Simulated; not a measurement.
The calculation used DFT PBE, scalar-relativistic, plane waves, PAW. All cells share a 420 eV cutoff and Γ-centred k meshes spaced about 0.3 Å⁻¹ or finer (0.25 for metals, 2π included). Collinear spin where magnetic atoms keep a moment.

Temperature and zero-point effects are left out.

Two relaxed structures of Hg₃PdBr₃Cl₂:

A. (no moments)

```
Hg Pd Br Cl
1.0
     5.41557    0.00000    0.00000
     0.00000    5.41557    0.00000
     0.00000    0.00000   10.42216
Hg Pd Br Cl
3 1 3 2
Direct
  0.00000 0.50000 0.00000
  0.50000 0.00000 0.00000
  0.50000 0.50000 0.50000
  0.00000 0.00000 0.00000
  0.00000 0.00000 0.23783
  0.00000 0.00000 0.76217
  0.00000 0.00000 0.50000
  0.50000 0.50000 0.71987
  0.50000 0.50000 0.28013
```

B. (ferromagnetic moments up to 0.8 μB)

```
Hg Pd Br Cl
1.0
     6.94937    0.00000    0.00000
    -3.47469    6.01833    0.00000
     0.00000    0.00000    6.32235
Hg Pd Br Cl
3 1 3 2
Direct
  0.23979 0.00000 0.50000
  0.76021 0.76021 0.50000
  0.00000 0.23979 0.50000
  0.00000 0.00000 0.00000
  0.00000 0.65129 0.00000
  0.34871 0.34871 0.00000
  0.65129 0.00000 0.00000
  0.66667 0.33333 0.50000
  0.33333 0.66667 0.50000
```

**Question.** Which is lower in energy, and by how much?

**Answer.** A is lower, by 127 meV/atom. A has space group P4/mmm (No. 123), 34.0 Å³/atom and no gap on its mesh; B has space group P-62m (No. 189), 29.4 Å³/atom and no gap. Counting Br or Cl atoms around Hg and Pd (for each partner element, those within 1.25 times its shortest distance or 1.15 times the sum of covalent radii, where it is the nearest in units of that sum or under 1.3; the shortest distance is added where it is long for a bond; a slash parts the counts of unlike sites), A has Hg 2/4 from 3.7 Å, Pd 2 and B has Hg 2, Pd 3. Their magnetic states differ too. Both come from trial cells of a structure search, whose lowest cell (Pmm2, 33.8 Å³/atom) lies 15 meV/atom below the lower of the two.

Weakly bound directions are ill-defined at this level, which has no dispersion term (P-62m), and this can change margins and order among such cells. Spin–orbit coupling, which can matter for Hg, is left out. In P4/mmm an odd number of electrons in the primitive cell allows no gap without spin; a larger cell or a magnetic state could open one. The magnetic state reached may not be the lowest. Trial moments fell under 0.15 μB along the way in P4/mmm; another start might hold them. A has imaginary phonons (to 73i cm⁻¹ on its k mesh, which matters in a metal), so it may be a saddle point. Other cells relaxed within their symmetry can be saddle points. Some structure types and database cells were kept out of the candidates from the start, so a known form may be missing.

Wall-clock times, where recorded: PBE single point (2 runs, 9 atoms), 41 to 44 s each on one thread; PBE cell relaxation (3 runs, 9 atoms), 3.1 to 4.2 min each on 1 to 4 threads; PBE phonon run, 8.3 min on 3 threads. They ran on Arm Neoverse V2. Launch command of the longest: `dft run input.yaml --threads 3 --pin off --max-ram 7680MiB --backend cpu --events-out ev --progress --plain --runs-dir out`. This isn't a like-for-like benchmark. The hosts were shared, so the times are rough. The program was a development build.
